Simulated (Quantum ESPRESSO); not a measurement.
## RhO2: single point with PBE+U

RhO2:

```
CELL_PARAMETERS angstrom
0.00000 2.39676 2.39676
2.39676 0.00000 2.39676
2.39676 2.39676 0.00000
ATOMIC_POSITIONS crystal
Rh 0.00000 0.00000 0.00000
O 0.25000 0.25000 0.25000
O 0.75000 0.75000 0.75000
```

The cell comes from a database or a generator and needn't be the stable form of this composition.

- Program: Quantum ESPRESSO 7.5
- Task: single point
- Functional: PBE
- Potentials or basis: unnamed-code NC SR PBE
- Cutoff: 1238 eV
- Density cutoff: 4952 eV
- k mesh: 5 × 5 × 5
- Occupations: gaussian, width 0.05 eV
- Spin: no spin polarisation
- Hubbard terms: Rh d U = 2 eV

The band gap on the k mesh is none (metal or under the smearing width).

Levels at points of the mesh, in eV from the Fermi level:
```tsv
k point	band 11	band 12	band 13	band 14	band 15	band 16	band 17	band 18	band 19	band 20
(0.00, 0.00, 0.00)	-3.77	-2.76	-2.76	-2.76	2.42	2.42	2.42	5.80	12.52	12.52
```

Eigenvalues of the final occupation matrices:
| site | spin | trace | eigenvalues |
| --- | --- | --- | --- |
| Rh 1 4d | each | 4.08 | 0.70 0.70 0.70 0.98 0.98 |

It took 60 s on 1 thread of Intel(R) Xeon(R) Platinum 8488C (Sapphire Rapids), with other jobs on the host, peak memory 0.13 GiB.

Caveat: the k mesh is coarse (spacing up to 0.45 Å⁻¹), so the values aren't converged; an odd number of electrons without spin polarisation forces a metal; a magnetic or distorted state may lie lower; U without spin polarisation on a metal has little footing.
